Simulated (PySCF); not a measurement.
Molecule: F3C2H, in a box.

```
CELL_PARAMETERS angstrom
11.00000 0.00000 0.00000
0.00000 12.00000 0.00000
0.00000 0.00000 12.00000
ATOMIC_POSITIONS crystal
F 0.42066 0.44277 0.61179
C 0.46909 0.52254 0.54860
C 0.53236 0.49730 0.45858
F 0.55373 0.39623 0.42286
F 0.58170 0.57299 0.39387
H 0.45351 0.60727 0.57525
```

Base run:

```yaml
Program: PySCF 2.14.0
Functional: PBE
Potentials_or_basis: def2-svp (all-electron)
k_mesh: 1 × 1 × 1
Occupations: fixed
Spin: no spin polarisation
```

Its results: gap between the frontier levels 5.72 eV.

Problem. The run is repeated on the same cell with these changes: functional from PBE to SCAN0. What comes out?

Solution. Gap between the frontier levels 8.57 eV.

SCAN0 gives the wider gap, since exact exchange removes part of the self-interaction.

Caveats: this is a molecule in a periodic box at the Γ point, so its band gap is the HOMO-LUMO gap; the basis of atomic orbitals isn't converged, which shifts pressures, moduli and gaps.

Time and hardware: of two timed runs behind this (inputs of 6 atoms), the shorter needed 23 s of wall time and the longer 34 s, on 2 threads of Intel Xeon at 2.5 GHz (Skylake/Cascade Lake). The hosts were shared, so the times are rough.
